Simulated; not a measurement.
## Equation of state of platinum, dhcp

All numbers below come from an electronic-structure code, DFT, r2SCAN, plane waves (500 eV) with PAW, scalar-relativistic. (PAW data from PBE, frozen cores regenerated.)

The cell is scaled uniformly from the relaxed one, with fractional coordinates and shape fixed. Energies are extrapolated to zero smearing, pressures are those at the given smearing. Magnetic state: spin not included.

```json
{"V (Å³/atom)": "13.516", "E − E₀ (meV/atom)": "237.2", "P (GPa)": "48.12"}
{"V (Å³/atom)": "14.131", "E − E₀ (meV/atom)": "94.7", "P (GPa)": "27.86"}
{"V (Å³/atom)": "14.745", "E − E₀ (meV/atom)": "20.8", "P (GPa)": "12.15"}
{"V (Å³/atom)": "15.360", "E − E₀ (meV/atom)": "0.0", "P (GPa)": "-0.02"}
{"V (Å³/atom)": "15.974", "E − E₀ (meV/atom)": "20.3", "P (GPa)": "-9.42"}
{"V (Å³/atom)": "16.588", "E − E₀ (meV/atom)": "72.3", "P (GPa)": "-16.64"}
{"V (Å³/atom)": "17.203", "E − E₀ (meV/atom)": "148.5", "P (GPa)": "-22.14"}
```

(1) Fit a third-order Birch-Murnaghan equation.

Results:

(1) V₀ = 15.34 Å³/atom, B₀ = 268 GPa, B₀′ = 5.4.

Time and hardware: 7 timed runs behind this (r2SCAN equation of state; inputs of 4 atoms) needed 24 to 33 s of wall time each (median 30 s), on one thread of Intel Xeon Platinum 8259CL (Skylake/Cascade Lake). The hosts were shared, and the program was a development build.
